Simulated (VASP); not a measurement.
# Nb (Fd-3m) in VASP: density of states with PBE

Aim: the density of states of Nb with PBE.

All numbers are computed with VASP 6.6.1; they aren't measurements. Logs are shortened: lines on timing, memory, paths and dates and some standing lists are left out, and cuts for length are marked.

**1. Starting point**

Symmetry: Fd-3m, No. 227, cubic system. The conventional cell has a = 5.913 Å, b = 5.913 Å, c = 5.913 Å, α = 90.00°, β = 90.00°, γ = 90.00°. Around Nb (site symmetry -43m) lie 4 Nb at 2.56 Å.

This isn't the form of Nb at room conditions, which is bcc.

**2. Density of states, PBE**

POSCAR reads:

```
Nb
1.0
    0.0000000000      2.9562596058      2.9562596058
    2.9562596058      0.0000000000      2.9562596058
    2.9562596058      2.9562596058      0.0000000000
Nb
2
Direct
    0.0000000000      0.0000000000      0.0000000000
    0.2500000000      0.2500000000      0.2500000000
```

INCAR.step1 reads:

```
SYSTEM = Nb
  PREC = Accurate
  ENCUT = 520
  EDIFF = 1E-6
  ISMEAR = -1
  SIGMA = 0.08
  LREAL = .False.
  LASPH = .True.
  NELM = 100
  ALGO = Normal
  ISIF = 2
  LWAVE = .False.
  LCHARG = .True.
  LMAXMIX = 4
  GGA = PE
  NBANDS = 20
```

KPOINTS.step1 reads:

```
Automatic mesh
0
Gamma
  11 11 11
  0 0 0
```

INCAR.step2 reads:

```
SYSTEM = Nb
  PREC = Accurate
  ENCUT = 520
  EDIFF = 1E-6
  ISMEAR = -5
  SIGMA = 0.08
  LREAL = .False.
  LASPH = .True.
  NELM = 100
  ALGO = Normal
  ISIF = 2
  LWAVE = .False.
  LCHARG = .False.
  LMAXMIX = 4
  GGA = PE
  LORBIT = 11
  NBANDS = 20
  NEDOS = 2001
  ICHARG = 11
```

KPOINTS.step2 reads:

```
Automatic mesh
0
Gamma
  17 17 17
  0 0 0
```

Potentials or basis: VASP PAW PBE potentials, release 64 (Nb_sv).

Started as:

```
> cat potpaw_PBE.64/Nb_sv/POTCAR > POTCAR
> cp INCAR.step1 INCAR
> cp KPOINTS.step1 KPOINTS
> mpirun -np 1 vasp_std > vasp.out
> cp INCAR.step2 INCAR
> cp KPOINTS.step2 KPOINTS
> mpirun -np 1 vasp_std > vasp.out
```

OUTCAR:

```text
SYSTEM = Nb
   PREC = Accurate
   ENCUT = 520
   EDIFF = 1E-6
   ISMEAR = -5
   LREAL = .False.
   LASPH = .True.
   NELM = 100
   ISIF = 2
   GGA = PE
   LORBIT = 11
   ICHARG = 11

 ion  position               nearest neighbor table
   1  0.000  0.000  0.000-   2 2.56   2 2.56   2 2.56   2 2.56
   2  0.250  0.250  0.250-   1 2.56   1 2.56   1 2.56   1 2.56

  LATTYP: Found a face centered cubic cell.
 ALAT       =     5.9125192116

  Lattice vectors:

 A1 = (   0.0000000000,   2.9562596058,   2.9562596058)
 A2 = (   2.9562596058,   0.0000000000,   2.9562596058)
 A3 = (   2.9562596058,   2.9562596058,   0.0000000000)

Analysis of symmetry for initial positions (statically):
=====================================================================
 Subroutine PRICEL returns:
 Original cell was already a primitive cell.

 Routine SETGRP: Setting up the symmetry group for a
 face centered cubic supercell.

 Subroutine GETGRP returns: Found 48 space group operations
 (whereof 24 operations were pure point group operations)
 out of a pool of 48 trial point group operations.

The static configuration has the point symmetry T_d .
 The point group associated with its full space group is O_h .

Analysis of symmetry for dynamics (positions and initial velocities):
=====================================================================
 Subroutine PRICEL returns:
 Original cell was already a primitive cell.

 Routine SETGRP: Setting up the symmetry group for a
 face centered cubic supercell.

 Subroutine GETGRP returns: Found 48 space group operations
 (whereof 24 operations were pure point group operations)
 out of a pool of 48 trial point group operations.

The dynamic configuration has the point symmetry T_d .
 The point group associated with its full space group is O_h .

 Subroutine INISYM returns: Found 48 space group operations
 (whereof 24 operations are pure point group operations),
 and found     1 'primitive' translations

----------------------------------------------------------------------------------------

                                     Primitive cell

  volume of cell :      51.6723

  direct lattice vectors                    reciprocal lattice vectors
     0.000000000  2.956259606  2.956259606    -0.169132643  0.169132643  0.169132643
     2.956259606  0.000000000  2.956259606     0.169132643 -0.169132643  0.169132643
     2.956259606  2.956259606  0.000000000     0.169132643  0.169132643 -0.169132643

  length of vectors
     4.180782428  4.180782428  4.180782428     0.292946331  0.292946331  0.292946331

  position of ions in fractional coordinates (direct lattice)
     0.000000000  0.000000000  0.000000000
     0.250000000  0.250000000  0.250000000

  ion indices of the primitive-cell ions
   primitive index   ion index
                 1           1
                 2           2

----------------------------------------------------------------------------------------

 KPOINTS: Automatic mesh

Automatic generation of k-mesh.
 Grid dimensions read from file:
 generate k-points for:   17   17   17

 Generating k-lattice:

  Cartesian coordinates                     Fractional coordinates (reciprocal lattice)
    -0.009948979  0.009948979  0.009948979     0.058823529  0.000000000  0.000000000
     0.009948979 -0.009948979  0.009948979     0.000000000  0.058823529  0.000000000
     0.009948979  0.009948979 -0.009948979     0.000000000  0.000000000  0.058823529

  Length of vectors
     0.017232137  0.017232137  0.017232137

  Shift w.r.t. Gamma in fractional coordinates (k-lattice)
     0.000000000  0.000000000  0.000000000

 TETIRR: Found    693 inequivalent tetrahedra from    29478

 Subroutine IBZKPT returns following result:
 ===========================================

 Found    165 irreducible k-points:

 Following reciprocal coordinates:
            Coordinates               Weight
  0.000000  0.000000  0.000000      1.000000
  0.058824  0.000000  0.000000      8.000000
  0.117647  0.000000  0.000000      8.000000
  0.176471  0.000000  0.000000      8.000000
  0.235294  0.000000  0.000000      8.000000
  0.294118  0.000000  0.000000      8.000000
[... 16 lines left out ...]
 -0.176471  0.058824  0.000000     24.000000
 -0.117647  0.058824  0.000000     24.000000
 [... further k-points ...]
   k-points           NKPTS =    165   k-points in BZ     NKDIM =    165   number of bands    NBANDS=     20
   number of dos      NEDOS =   2001   number of ions     NIONS =      2
   total plane-waves  NPLWV =  32768
   dimension x,y,z NGX =    32 NGY =   32 NGZ =   32
   dimension x,y,z NGXF=    64 NGYF=   64 NGZF=   64
   ions per type =               2
   NGX,Y,Z   is equivalent  to a cutoff of  12.72, 12.72, 12.72 a.u.
   NGXF,Y,Z  is equivalent  to a cutoff of  25.45, 25.45, 25.45 a.u.
 SYSTEM =  Nb
   PREC   = accura    normal or accurate (medium, high low for compatibility)
   ISTART =      0    job   : 0-new  1-cont  2-samecut
   ICHARG =     11    charge: 1-file 2-atom 10-const
   ISPIN  =      1    spin polarized calculation?
   LNONCOLLINEAR =      F non collinear calculations
   LSORBIT =      F    spin-orbit coupling
   LASPH  =      T    aspherical Exc in radial PAW
   ENCUT  =  520.0 eV  38.22 Ry    6.18 a.u.   7.77  7.77  7.77*2*pi/ulx,y,z
   NELM   =    100;   NELMIN=  2; NELMDL=  0     # of ELM steps
   EDIFF  = 0.1E-05   stopping-criterion for ELM
   LREAL  =      F    real-space projection
   EDIFFG = 0.1E-04   stopping-criterion for IOM
   NSW    =      0    number of steps for IOM
   IBRION =     -1    ionic relax: 0-MD 1-quasi-New 2-CG
   NFREE  =      0    steps in history (QN), initial steepest desc. (CG)
   ISIF   =      2    stress and relaxation
   ISYM   =      2    0-nonsym 1-usesym 2-fastsym
   POTIM  = 0.5000    time-step for ionic-motion
   TEBEG  =    0.0;   TEEND  =   0.0 temperature during run
   PSTRESS=    0.0 pullay stress
   NELECT =      26.0000    total number of electrons
   NUPDOWN=      -1.0000    fix difference up-down
   EMIN   =  10.00;   EMAX   =-10.00  energy-range for DOS
   EFERMI =   0.00;   METHOD = LEGACY
   ISMEAR =    -5;   SIGMA  =   0.08  broadening in eV -4-tet -1-fermi 0-gaus
   EFERMI_NEDOS =   21; number of points for ismear=-14 and -15
   IALGO  =     38    algorithm
   IMIX   =      4    mixing-type and parameters
     AMIX     =   0.40;   BMIX     =  1.00
     AMIX_MAG =   1.60;   BMIX_MAG =  1.00
  volume/ion in A,a.u.               =      25.84       174.35
  Fermi-wavevector in a.u.,A,eV,Ry     =   1.302107  2.460626 23.068446  1.695483
  Thomas-Fermi vector in A             =   2.433197
   LORBIT       =     11    0 simple, 1 ext, 2 COOP (PROOUT), +10 PAW based schemes
   GGA     = PE    functional components
   LHFCALC =     F    Hartree Fock is set to
   AEXX    =    0.0000 exact exchange contribution
   IVDW    =     0    specifies the selected vdW correction
   LEPSILON=     F    determine dielectric tensor
   LRPA    =     F    only Hartree local field effects (RPA)
 non-spin polarized calculation
 Fermi weights with tetrahedron method with Bloechl corrections
  energy-cutoff  :      520.00
  volume of cell :       51.67
 maximum number of plane-waves:      1411

 number of electron      26.0000002 magnetization

 Free energy of the ion-electron system (eV)
  ---------------------------------------------------
  ext. energy  EPLUGINS =         0.00000000
  ---------------------------------------------------
  free energy    TOTEN  =       -15.35352740 eV

  energy without entropy =      -15.35352740  energy(sigma->0) =      -15.35352740

 E-fermi :   6.7046     XC(G=0): -10.3145

 val. band max:        6.6953666199   @ k =  -0.4706   0.1765   0.0588
 cond. band min:       6.6954276531   @ k =  -0.4706   0.3529   0.0000
 fundamental gap:      0.0000610332
 Fermi energy:         6.7046474295

 k-point     1 :       0.0000    0.0000    0.0000
  band No.  band energies     occupation
      1     -47.8148      2.00000
      2     -47.1365      2.00000
      3     -24.2081      2.00000
      4     -24.2081      2.00000
      5     -24.2081      2.00000
      6     -23.0957      2.00000
[... 12 lines left out ...]
     19      11.9028      0.00000
     20      17.1898      0.00000

 k-point     2 :       0.0588    0.0000    0.0000
  band No.  band energies     occupation
      1     -47.8106      2.00000
      2     -47.1410      2.00000
      3     -24.2131      2.00000
      4     -24.2131      2.00000
      5     -24.2080      2.00000
      6     -23.0959      2.00000
[... 12 lines left out ...]
     19      11.8931      0.00000
     20      16.8808      0.00000

 k-point     3 :       0.1176    0.0000    0.0000
  band No.  band energies     occupation
      1     -47.7983      2.00000
      2     -47.1542      2.00000
      3     -24.2272      2.00000
      4     -24.2272      2.00000
      5     -24.2076      2.00000
      6     -23.0963      2.00000
[... 12 lines left out ...]
     19      11.8621      0.00000
     20      16.4911      0.00000

 k-point     4 :       0.1765    0.0000    0.0000
  band No.  band energies     occupation
      1     -47.7787      2.00000
      2     -47.1751      2.00000
      3     -24.2479      2.00000
      4     -24.2479      2.00000
      5     -24.2074      2.00000
      6     -23.0966      2.00000
[... 429 lines left out ...]
 k-point    23 :      -0.1765    0.0588    0.0000
  band No.  band energies     occupation
      1     -47.7672      2.00000
      2     -47.1874      2.00000
      3     -24.2816      2.00000
      4     -24.2503      2.00000
      5     -24.1916      2.00000
      6     -23.1122      2.00000
[... 12 lines left out ...]
     19      11.9567      0.00000
     20      16.1188      0.00000

 k-point    24 :      -0.1176    0.0588    0.0000
  band No.  band energies     occupation
      1     -47.7889      2.00000
      2     -47.1642      2.00000
      3     -24.2543      2.00000
      4     -24.2302      2.00000
      5     -24.1969      2.00000
      6     -23.1073      2.00000
[... 12 lines left out ...]
     19      11.9703      0.00000
     20      16.3536      0.00000

 [... further k-points ...]
[... 5 lines left out ...]
  --------------------------------------------------------------------------------------
  -------------------------------------------------------------------------------------
  Total        0.0507208      0.0507208      0.0507208      0.0000000      0.0000000     -0.0000000
  in kB        1.5726763      1.5726763      1.5726763      0.0000000      0.0000000     -0.0000000
  external PRESSURE =       1.5726763 kB  Pullay stress =       0.0000000 kB

 VOLUME and BASIS-vectors are now :
 -----------------------------------------------------------------------------
  energy-cutoff  :      520.00
  volume of cell :       51.67
      direct lattice vectors                 reciprocal lattice vectors
     0.000000000  2.956259606  2.956259606    -0.169132643  0.169132643  0.169132643
     2.956259606  0.000000000  2.956259606     0.169132643 -0.169132643  0.169132643
     2.956259606  2.956259606  0.000000000     0.169132643  0.169132643 -0.169132643

 POSITION                                       TOTAL-FORCE (eV/Angst)
 -----------------------------------------------------------------------------------
      0.00000      0.00000      0.00000        -0.000000      0.000000      0.000000
      1.47813      1.47813      1.47813         0.000000     -0.000000     -0.000000
 -----------------------------------------------------------------------------------
    total drift:                               -0.000000      0.000000      0.000000

  FREE ENERGIE OF THE ION-ELECTRON SYSTEM (eV)
  ---------------------------------------------------
  free  energy   TOTEN  =       -15.3535273996 eV

  energy  without entropy=      -15.3535273996  energy(sigma->0) =      -15.35352740

 total charge

# of ion       s       p       d       tot
------------------------------------------
    1        2.250   5.901   2.816  10.967
    2        2.250   5.901   2.816  10.967
--------------------------------------------------
tot          4.500  11.802   5.632  21.933
```

It took 89 s on 1 thread of AMD EPYC 9R45 (Zen 5), shared host; peak memory 0.23 GiB.

What came out:

| Property | Result |
| --- | --- |
| Valence electrons inside the program's atomic spheres | Nb 10.97 |

States per cell in windows of 0.5 eV (zero at the Fermi level; states under -8 eV left out):
```
from (eV)  total  Nb1_d  Nb2_d  Nb1_s  Nb2_s  Nb1_p  Nb2_p
     -8.0   0.00   0.00   0.00   0.00   0.00   0.00   0.00
     -7.5   0.00   0.00   0.00   0.00   0.00   0.00   0.00
     -7.0   0.00   0.00   0.00   0.00   0.00   0.00   0.00
     -6.5   0.00   0.00   0.00   0.00   0.00   0.00   0.00
     -6.0   0.00   0.00   0.00   0.00   0.00   0.00   0.00
     -5.5   0.00   0.00   0.00   0.00   0.00   0.00   0.00
     -5.0   0.00   0.00   0.00   0.00   0.00   0.00   0.00
     -4.5   0.04   0.00   0.00   0.00   0.00   0.00   0.00
     -4.0   0.11   0.00   0.00   0.01   0.01   0.00   0.00
     -3.5   0.17   0.00   0.00   0.02   0.02   0.00   0.00
     -3.0   0.42   0.05   0.05   0.03   0.03   0.00   0.00
     -2.5   2.42   0.59   0.59   0.03   0.03   0.02   0.02
     -2.0   0.90   0.26   0.26   0.01   0.01   0.00   0.00
     -1.5   1.51   0.45   0.45   0.04   0.04   0.01   0.01
     -1.0   2.55   0.79   0.79   0.09   0.09   0.01   0.01
     -0.5   1.99   0.68   0.68   0.04   0.04   0.02   0.02
      0.0   1.69   0.53   0.53   0.04   0.04   0.03   0.03
      0.5   1.80   0.51   0.51   0.04   0.04   0.05   0.05
      1.0   0.77   0.23   0.23   0.00   0.00   0.02   0.02
      1.5   1.04   0.32   0.32   0.00   0.00   0.02   0.02
      2.0   1.01   0.30   0.30   0.00   0.00   0.03   0.03
      2.5   1.21   0.35   0.35   0.01   0.01   0.03   0.03
      3.0   0.46   0.12   0.12   0.00   0.00   0.01   0.01
      3.5   0.81   0.25   0.25   0.00   0.00   0.02   0.02
      4.0   0.98   0.32   0.32   0.00   0.00   0.02   0.02
      4.5   0.96   0.36   0.36   0.00   0.00   0.01   0.01
      5.0   2.09   0.77   0.77   0.02   0.02   0.02   0.02
      5.5   0.31   0.08   0.08   0.01   0.01   0.01   0.01
      6.0   0.21   0.05   0.05   0.01   0.01   0.01   0.01
      6.5   0.16   0.03   0.03   0.01   0.01   0.01   0.01
      7.0   0.12   0.02   0.02   0.00   0.00   0.01   0.01
      7.5   0.10   0.02   0.02   0.00   0.00   0.00   0.00
```

Caveat: tetrahedron occupations give inexact forces and stress in metals.
